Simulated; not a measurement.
Below is a relaxed structure of B₂As₃. The cell was found from a structure generator's guess, not taken from experiment.

All numbers below come from DFT PBE, scalar-relativistic, plane waves, PAW. Cutoff 420 eV, Γ-centred mesh, Gaussian smearing, no spin polarisation.

```xyz
5
Lattice="3.0252 1.7466 2.6991 -3.0252 1.7466 2.6991 0.0000 -3.4932 2.6991" Properties=species:S:1:pos:R:3 pbc="T T T"
B     0.0000    0.0000    0.8844
B     0.0000    0.0000    7.2130
As    0.9965   -1.7261    4.0487
As    0.9965    1.7261    4.0487
As   -1.9931    0.0000    4.0487
```

Energies over the elements count from the elements' standard structures at the same level, with no fitted energy shifts.

Problem. Find its symmetry and describe it.

Solution. R32 (No. 155). Conventional cell: a = 6.050 Å, c = 8.097 Å. B is surrounded by 1 B at 1.77 Å and 3 As at 2.08 Å; As is surrounded by 2 B at 2.08 Å.

Problem. How far does it lie from the elements in energy?

Solution. +0.41 eV/atom. It can't be a ground state, since the elements alone are lower.

Problem. Is it a metal?

Solution. Yes, bands cross the Fermi level on the 6×6×6 mesh.

Problem. From what recipe could a structure generator have reached it?

Solution. One such recipe: species swapped into a database cell of Ni3Se2 (R32, No. 155). Other recipes can lead to the same cell.

The last run used a 6×6×6 mesh for its 5-atom cell and Gaussian smearing of 0.10 eV. An odd number of electrons in the primitive cell allows no gap without spin; a larger cell or a magnetic state could open one. The cell is a metal run without spin; a magnetic state may lie lower. The reference form of As is held partly by dispersion forces, which this level lacks. Symmetry constrained the relaxation, so the result can be a saddle point. Another cell of the same search, in P-1, lies 199 meV/atom lower, so this cell isn't the stable form at this level.

Time and hardware: 3 of the runs behind this (PBE cell relaxation; inputs of 5 to 10 atoms) took 51 to 81 s of wall time each, on 1 to 4 threads of Arm Neoverse V2. Launch command of the longest: `dft run input.yaml --threads 4 --pin off --max-ram 10240MiB --backend cpu --events-out ev --progress --plain --runs-dir out`. The hosts were shared with other jobs. The program was a development build.
